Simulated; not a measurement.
SnI2, 3R-MoS2 type, relaxed with r2SCAN+rVV10, was run in a plane-wave code under altered settings. All numbers are computed, without spin polarisation but where a row says otherwise.

```
CELL_PARAMETERS angstrom
2.15671 1.24518 7.43193
-2.15671 1.24518 7.43193
0.00000 -2.49036 7.43193
ATOMIC_POSITIONS crystal
Sn 0.00000 0.00000 0.00000
I 0.42433 0.42433 0.42433
I 0.24234 0.24234 0.24234
```

The base run's other keys:
```yaml
kpoints:
  mp_grid: { grid: [6, 6, 6] }
hamiltonian:
  xc: r2scan
scf:
  occupations: { method: fixed }
  n_extra_bands: 4
```

It takes 7 iterations with 3051 plane waves at 500 eV and 32 k points, and leaves a mean stress of +0.74 GPa. The gap over this mesh is 1.845 eV. It ran on 4 threads of Arm Neoverse N1 (shared host).

Outcomes, with energy and stress as changes against the base:

| setting | outcome | ΔF (meV/atom) | Δ mean stress (GPa) | gap on the mesh (eV) | iterations | wall time |
| --- | --- | --- | --- | --- | --- | --- |
| kpoints.mp_grid.shift: [0, 0, 0.5] | converged, warned | -0.1 | 0.00 | 1.860 | 7 | 24 s |
| scf.mixing.ndim: 2 | converged | 0.0 | 0.00 | 1.845 | 8 | 14 s |
| scf.occupations: gaussian 0.2 | converged | 0.0 | 0.00 | 1.845 | 7 | 13 s |
| basis.ecutwfc: 600 | converged | -0.7 | 0.00 | 1.845 | 7 | 13 s |
| basis.ecutwfc: 250 | converged, warned | +860 | +0.07 | 1.872 | 7 | 4.4 s |
| scf.n_extra_bands: 0 | converged | 0.0 | 0.00 | 1.845 | 7 | 12 s |
| kpoints.mp_grid.grid: [4, 4, 4] | converged | +1.6 | +0.01 | 1.916 | 7 | 6.7 s |
| hamiltonian.pseudopotentials: nc (cutoff then 1230 eV) | cut off | – | – | – | 8 | 59 s |
| basis.ecutwfc: 900 | converged | -2.0 | 0.00 | 1.846 | 7 | 24 s |
| scf.occupations: gaussian 0.001 | converged | 0.0 | 0.00 | 1.845 | 7 | 14 s |
| basis.xc_grid: 3 | converged | 0.0 | 0.00 | 1.845 | 7 | 12 s |
| basis.ecutrho_ratio: 8 | converged | 0.0 | 0.00 | 1.845 | 7 | 14 s |
| scf.n_extra_bands: 1 | converged | 0.0 | 0.00 | 1.845 | 7 | 12 s |
| scf.mixing.beta: 5.0 | refused | – | – | – | – | 0.04 s |

A dash marks a value that wasn't obtained or can't be compared. «Cut off» means the job's short time limit, which needn't be the setting's fault. Stress is positive in compression. Its mean hides that meshes of lower symmetry stress the axes unequally. The base took 18 s.

- kpoints.mp_grid.shift: [0, 0, 0.5]. The free energy moves by -0.1 meV an atom, the mean stress by 0.00 GPa and the gap on the mesh by +0.015 eV (to 1.860). The mesh breaks the crystal's symmetry, so the stress, and any force that symmetry no longer fixes, lose it too. Warned: symmetry narrowed by mesh.
- basis.ecutwfc: 250. 1081 plane waves in place of 3051. The free energy moves by +860 meV an atom, the mean stress by +0.07 GPa and the gap on the mesh by +0.026 eV (to 1.872). The basis is too small: these are errors of the cutoff. Warned: cutoff below recommended.
- kpoints.mp_grid.grid: [4, 4, 4]. The free energy moves by +1.6 meV an atom, the mean stress by +0.01 GPa and the gap on the mesh by +0.071 eV (to 1.916). The gap changes mostly because other points are sampled; a mesh that misses a band edge overestimates it. The mesh is too coarse.
- hamiltonian.pseudopotentials: nc. It was cut off at its time limit, after 8 iterations (the base needs 7).
- basis.ecutwfc: 900. 7375 plane waves in place of 3051. The free energy moves by -2.0 meV an atom, the mean stress by 0.00 GPa and the gap on the mesh by 0.000 eV (to 1.846). The base cutoff was converged to that degree.
- scf.mixing.beta: 5.0. The input is refused before any iteration. Error: invalid value for `scf.mixing.beta`: must be finite and in (0, 1]; got 5

Within 1 meV an atom, 0.1 GPa and 0.005 eV of the base stay: scf.mixing.ndim: 2; scf.occupations: gaussian 0.2; basis.ecutwfc: 600; scf.n_extra_bands: 0; scf.occupations: gaussian 0.001; basis.xc_grid: 3; basis.ecutrho_ratio: 8; scf.n_extra_bands: 1.

No spin-orbit coupling is included; it can move band edges with weight on the heavy atoms by tenths of an eV.
